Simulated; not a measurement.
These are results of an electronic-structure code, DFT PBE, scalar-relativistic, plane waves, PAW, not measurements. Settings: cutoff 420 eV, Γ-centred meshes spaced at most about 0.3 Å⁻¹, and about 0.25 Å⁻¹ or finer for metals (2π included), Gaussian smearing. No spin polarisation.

These are static total energies at zero pressure.

Task: Which of these relaxed structures of Li3Y is the lowest in energy?
A.

```cif
data_structure
_symmetry_space_group_name_H-M 'I4/mmm'
_symmetry_Int_Tables_number 139
_cell_length_a 4.4666
_cell_length_b 4.4666
_cell_length_c 9.2784
_cell_angle_alpha 90.000
_cell_angle_beta 90.000
_cell_angle_gamma 90.000
_cell_volume 185.11
loop_
_atom_site_label
_atom_site_type_symbol
_atom_site_symmetry_multiplicity
_atom_site_Wyckoff_symbol
_atom_site_fract_x
_atom_site_fract_y
_atom_site_fract_z
_atom_site_occupancy
Li1 Li 4 d 0.50000 0.00000 0.25000 1
Li2 Li 2 a 0.00000 0.00000 0.00000 1
Y1 Y 2 b 0.50000 0.50000 0.00000 1
```

B.

```cif
data_structure
_symmetry_space_group_name_H-M 'Pm-3m'
_symmetry_Int_Tables_number 221
_cell_length_a 4.6153
_cell_length_b 4.6153
_cell_length_c 4.6153
_cell_angle_alpha 90.000
_cell_angle_beta 90.000
_cell_angle_gamma 90.000
_cell_volume 98.31
loop_
_atom_site_label
_atom_site_type_symbol
_atom_site_symmetry_multiplicity
_atom_site_Wyckoff_symbol
_atom_site_fract_x
_atom_site_fract_y
_atom_site_fract_z
_atom_site_occupancy
Li1 Li 3 c 0.00000 0.50000 0.50000 1
Y1 Y 1 a 0.00000 0.00000 0.00000 1
```

Result: A. The other, B, lies 61 meV/atom higher. Forms: A TiAl3 (D0_22) type, I4/mmm; B Cu3Au (L1_2) type, Pm-3m. Counting all near atoms (those within 1.25 times the shortest distance at each site): A has Li 12, Y 12; B has Li 12, Y 12. Both come from invented guesses. The lowest form computed isn't among them: it has space group Cmcm (No. 63), 23.5 Å³/atom and lies 75 meV/atom below the best shown. Even the lowest of the cells shown lies +0.18 eV/atom against the elements.

Cells relaxed within their symmetry can be saddle points. Some types were kept out of the candidates beforehand, so the set may lack a known form.
